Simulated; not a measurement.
Theory: DFT PBE, scalar-relativistic, plane waves, PAW. All cells share a 420 eV cutoff and Γ-centred k meshes spaced at most about 0.3 Å⁻¹ (about 0.25 or finer for metals, 2π included). No spin polarisation.

All energies are static (0 K, no zero-point motion).

Question: Order these relaxed structures of SnF5 by energy, lowest first, with the energy over the lowest of them.
1. Space group P6/mmm (No. 191), hexagonal, a = 4.174 Å, c = 4.187 Å. Sn is surrounded by 2 F at 2.09 Å and 12 F at 2.61 Å; F on a site of symmetry 3m is surrounded by 1 F at 2.03 Å, 1 F at 2.16 Å, 3 F at 2.41 Å, 3 Sn at 2.61 Å and 3 F at 2.64 Å; F on a site of symmetry 6/mmm has 2 Sn at 2.09 Å and 12 F at 2.64 Å.
2. Space group P-62m (No. 189), hexagonal, a = 4.741 Å, c = 3.369 Å. Sn has 6 F at 2.16 Å and 6 F at 2.74 Å; F on a site of symmetry m2m is surrounded by 2 Sn at 2.16 Å and 6 F at 2.33–2.40 Å; around F on a site of symmetry -6 lie 6 F at 2.40 Å, 3 Sn at 2.74 Å and 3 F at 2.74 Å.

Answer: 2 (0 meV/atom), 1 (222 meV/atom). Counting F atoms around Sn (those within 1.25 times the shortest such distance or 1.15 times the sum of covalent radii; a plus sign parts nearer from farther groups): cell 2 has Sn 6; cell 1 has Sn 2+12. Both come from invented guesses. The lowest form computed isn't among them: it has space group P4/mmm (No. 123), 21.4 Å³/atom and lies 0.37 eV/atom below the best shown.

No dispersion correction is applied, so the spacing and binding between layers, chains or molecules are poorly described (P-62m, P6/mmm), and this can change margins and order among such cells. In P-62m, P6/mmm an odd number of electrons in the primitive cell allows no gap without spin; a larger cell or a magnetic state could open one. A magnetic state wasn't ruled out in cells without spin, among them P-62m, P6/mmm. Cells relaxed within their symmetry can be saddle points. Some candidate types were left out of the draw beforehand, so a known form may be missing.
